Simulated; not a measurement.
The calculation used DFT PBE, scalar-relativistic, plane waves, PAW. All cells share a 420 eV cutoff and Γ-centred k meshes spaced at most about 0.3 Å⁻¹ (about 0.25 or finer for metals, 2π included). No spin polarisation in the final relaxations.

These are static total energies at zero pressure.

Compare these two cells of SnGe₃, each relaxed at this level.

A.

```yaml
crystal:
  lattice:
    - [-2.81751, 2.81751, 2.81751]
    - [2.81751, -2.81751, 2.81751]
    - [2.81751, 2.81751, -2.81751]
  atoms:
    - { symbol: Sn, position: [0.00000, 0.00000, 0.00000] }
    - { symbol: Ge, position: [0.00000, 0.50000, 0.50000] }
    - { symbol: Ge, position: [0.50000, 0.00000, 0.50000] }
    - { symbol: Ge, position: [0.50000, 0.50000, 0.00000] }
```

B.

```yaml
crystal:
  lattice:
    - [4.89977, 0.00000, 0.00000]
    - [-2.44988, 4.24332, 0.00000]
    - [0.00000, 0.00000, 5.45086]
  atoms:
    - { symbol: Sn, position: [0.00000, 0.00000, 0.50000] }
    - { symbol: Ge, position: [0.33333, 0.66667, 0.00000] }
    - { symbol: Ge, position: [0.66667, 0.33333, 0.00000] }
    - { symbol: Ge, position: [0.00000, 0.00000, 0.00000] }
```

Task: Which form is favoured at zero pressure, and by what margin per atom?

Result: A is lower, by 0.36 eV/atom. A has space group Im-3m (No. 229), 22.4 Å³/atom and no gap on its mesh; B has space group P6/mmm (No. 191), 28.3 Å³/atom and no gap. Counting Ge atoms around Sn (those within 1.25 times the shortest such distance or 1.15 times the sum of covalent radii), A has Sn 6 and B has Sn 2. The denser one is the lower, and pressure would at first widen the difference. Even the lower one lies +0.24 eV/atom against the reference forms of the elements (uncorrected), so neither is stable at this level. In A, Sn is surrounded by 6 Ge at 2.82 Å; Ge is surrounded by 2 Sn at 2.82 Å and 4 Ge at 2.82 Å. In B, Sn has 2 Ge at 2.73 Å; Ge on a site of symmetry -6m2 has 6 Ge at 2.83 Å; Ge on a site of symmetry 6/mmm has 2 Sn at 2.73 Å and 6 Ge at 2.83 Å. Both come from invented guesses. A third cell relaxed alike, in I4/mmm, lies 10 meV/atom below the lower of the two.

Cells relaxed within their symmetry can be saddle points.

Run times: 3 of the runs behind this (PBE cell relaxation; inputs of 4 atoms) needed 2.6 to 9.9 min of wall time each, on one thread of Intel Xeon at 2.5 GHz (Skylake/Cascade Lake). Launch command: `dft run input.yaml --threads 1 --pin off --max-ram 2560MiB --backend cpu --events-out ev --progress --plain --runs-dir out`. The hosts were shared, and the program was a development build.
